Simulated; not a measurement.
All numbers below come from DFT PBE, scalar-relativistic, plane waves, PAW. All cells share a 420 eV cutoff and Γ-centred k meshes spaced at most about 0.3 Å⁻¹ (about 0.25 or finer for metals, 2π included). No spin polarisation.

Each guess is relaxed in cell and atoms at zero pressure, on a coarse mesh first where it starts far from rest and then on a converged one. The steps can't lower the symmetry of the start, but it can rise. Energies are static (0 K, no zero-point motion).

Two unrelaxed guesses for Zr2Si2C:

Guess 1.

```
CELL_PARAMETERS angstrom
3.96281 0.00000 0.00000
0.00000 3.96281 0.00000
0.00000 0.00000 5.37544
ATOMIC_POSITIONS crystal
Zr 0.00000 0.50000 0.50000
Zr 0.50000 0.00000 0.50000
Si 0.50000 0.50000 0.24000
Si 0.50000 0.50000 0.76000
C 0.00000 0.00000 0.00000
```

Guess 2.

```
CELL_PARAMETERS angstrom
4.09404 0.00000 0.00000
0.00000 4.09404 0.00000
0.00000 0.00000 4.96567
ATOMIC_POSITIONS crystal
Zr 0.00000 0.50000 0.87479
Zr 0.50000 0.00000 0.12521
Si 0.00000 0.50000 0.38709
Si 0.50000 0.00000 0.61291
C 0.00000 0.00000 0.50000
```

Question: Do they relax into the same structure? If not, which is lower?

Answer: No. Guess 2 ends lower, by 1.28 eV/atom. Guess 1: P4/mmm at 16.9 Å³/atom → P4/mmm at 20.2 Å³/atom; Guess 2: P-4m2 at 16.6 Å³/atom → P-4m2 at 15.3 Å³/atom. Counting C or Si atoms around Zr (for each partner element, those within 1.25 times its shortest distance or 1.15 times the sum of covalent radii, where it is the nearest in units of that sum or under 1.3; a plus sign parts groups by distance over the sum of covalent radii), the end of guess 1 has Zr 4+4 and the end of guess 2 has Zr 8. The end of guess 1 holds Si–Si chains (shortest 2.16 Å); in the end of guess 2 the shortest Si–Si distance is 3.32 Å. End of guess 1. Conventional cell: a = 4.785 Å, c = 4.413 Å. Zr is surrounded by 4 Si at 2.64 Å and 4 C at 3.25 Å; Si has 2 Si at 2.16–2.25 Å, 4 Zr at 2.64 Å and 4 C at 3.55 Å; C has 8 Zr at 3.25 Å and 8 Si at 3.55 Å. End of guess 2. Conventional cell: a = 3.679 Å, c = 5.638 Å. Zr has 2 C at 2.60 Å and 6 Si at 2.72–2.87 Å; Si has 2 C at 2.11 Å and 6 Zr at 2.72–2.87 Å; around C lie 4 Si at 2.11 Å and 4 Zr at 2.60 Å.

Cells without such a test can be saddle points. Shaken at random and relaxed again, the end of guess 2 falls into a cell with space group Pm (No. 6), 0.31 eV/atom lower, so it is a saddle point or a shallow minimum. Neither end is the lowest form computed: that has space group P-3m1 (No. 164) and lies 0.57 eV/atom below the better end. Some types were kept out of the candidates beforehand, so the set may lack a known form.
